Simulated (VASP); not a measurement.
# Ag, self-consistent run: which settings are enough?

Ag, Fm-3m (no. 225), 1 atom in the cell. PBE; PAW potentials Ag (PBE set). VASP 6.6.1.

Wanted: energy within 1 meV/atom; forces within 0.005 eV/Å; pressure within 0.1 GPa.

POSCAR:
```
Ag
1.0
    0.0000000000      2.0427500000      2.0427500000
    2.0427500000      0.0000000000      2.0427500000
    2.0427500000      2.0427500000      0.0000000000
Ag
1
Direct
    0.0000000000      0.0000000000      0.0000000000
```

## One numerical tag moved

| One numerical tag moved | Energy less reference (meV/atom) | Forces, largest deviation (eV/Å) | Pressure (GPa) | SCF iterations | Time (s) |
|---|---|---|---|---|---|
| default | 0.0 | 0.0000 | 4.35 | 12 | 2.9 |
| LCORR = F | 0.0 | 0.0000 | 4.35 | 12 | 3.0 |
| WEIMIN = 0.0 | 0.0 | 0.0000 | 4.35 | 12 | 2.9 |
| EBREAK = 1e-10 | 0.0 | 0.0000 | 4.35 | 12 | 2.8 |
| NBLK = 64 | 0.0 | 0.0000 | 4.35 | 12 | 3.0 |
| NDAV = 2 | 0.0 | 0.0000 | 4.35 | 12 | 2.9 |
| LMAXPAW = 0 | -0.1 | 0.0000 | 4.35 | 12 | 2.6 |
| EBREAK = 0.0001 | 0.0 | 0.0000 | 4.35 | 11 | 2.4 |
| DEPER = 0.05 | 0.0 | 0.0000 | 4.35 | 12 | 2.9 |

## Question

For each series: keep the first row unless others stay within half of the tolerance and take at least 30 % less time, and then take the fastest.

## Answer

- one numerical tag moved: default

## The input

INCAR:
```
PREC = Accurate
ENCUT = 520
EDIFF = 1E-7
ISMEAR = 1
SIGMA = 0.1
LREAL = F
LASPH = T
ALGO = Normal
NELM = 100
ISIF = 2
LWAVE = F
LCHARG = F
```

KPOINTS:
```
k-points
0
Gamma
  9 9 9
```

Commands:
```
cat potpaw_PBE.64/Ag/POTCAR > POTCAR
mpirun -np 1 vasp_std > vasp.out
```

The chosen input took VASP 6.6.1 2.9 s on 1 core (Intel Xeon 6975P-C (Granite Rapids)), a shared host.

## An input that fails: LMAXPAW = -1 without LASPH

It runs to its end, but against the unchanged starting input it is off by 34.5 meV/atom in the energy, 0.0000 eV/Å in the forces, 0.87 GPa in the pressure.

Changes against the starting input:
```
- LASPH = True
+ LASPH = False
+ LMAXPAW = -1
```
